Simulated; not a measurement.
# V₂SbAs₃, before and after

A trial structure of V₂SbAs₃ was built thus: species swapped into a database cell of Zr2P3S (P4mm, No. 99), with V on the Zr sites, As on the P sites and Sb on the S sites. The dimensions are guesses.

POSCAR.start

```
V Sb As
1.0
     3.72239    0.00000    0.00000
     0.00000    3.72239    0.00000
     0.00000    0.00000    8.10147
V Sb As
2 1 3
Direct
  0.50000 0.50000 0.26656
  0.00000 0.00000 0.73394
  0.50000 0.50000 0.62362
  0.50000 0.00000 0.99831
  0.00000 0.50000 0.99831
  0.00000 0.00000 0.37926
```

These are results of DFT PBE, scalar-relativistic, plane waves, PAW, not measurements. Cutoff 420 eV, Gaussian smearing, Γ-centred meshes. Cell and atoms relax first on a coarse mesh, the cell is then made exact in the group found at 0.06 to 0.08 Å, and last on a converged mesh; the steps can't lower the symmetry of their start. Collinear spin, starting moments V 2.0 (×2) μB.

POSCAR.end

```
V Sb As
1.0
     3.72969    0.00000    0.00000
     0.00000    3.72969    0.00000
     0.00000    0.00000    7.52327
V Sb As
2 1 3
Direct
  0.50000 0.50000 0.24541
  0.00000 0.00000 0.75551
  0.50000 0.50000 0.61146
  0.50000 0.00000 0.00413
  0.00000 0.50000 0.00413
  0.00000 0.00000 0.37937
```

The symmetry stays P4mm (No. 99). The volume per atom shrinks by 6.8 %, from 18.7 to 17.4 Å³. The shortest distance goes from 2.63 Å (As–As) to 2.60 Å (V–As).

```
Volume per atom                          : 17.44 Å³
Density                                  : 7.11 g/cm³
Formation energy                         : −0.10 eV/atom
Gap on the 8×8×4 mesh of the 6-atom cell : 0 eV (a metal)
Net moment per atom                      : 0.13 μB
Moment by site                           : V 0.8 μB
```

Formation energies are uncorrected and refer to the elements' standard structures at the same level.

The last run used collinear spin and Gaussian smearing of 0.10 eV. Spin–orbit coupling, which can matter for Sb, is left out. The reference form of As is held partly by dispersion forces, which this level lacks. Another magnetic order may lie lower. A structure relaxed within its symmetry needn't be a true minimum. Another cell of the same search, in P4mm, lies 42 meV/atom lower, so this cell isn't the stable form at this level. Site moments count only spheres around the atoms; the net moment includes the space between them.

Time and hardware: 3 of the runs behind this (PBE cell relaxation; inputs of 6 atoms) took 4.9 to 15 min of wall time each, on one thread of Intel Xeon at 2.5 GHz (Skylake/Cascade Lake). Launch command: `dft run input.yaml --threads 1 --pin off --max-ram 2560MiB --backend cpu --events-out ev --progress --plain --runs-dir out`. The hosts were shared with other jobs. The program was a development build.
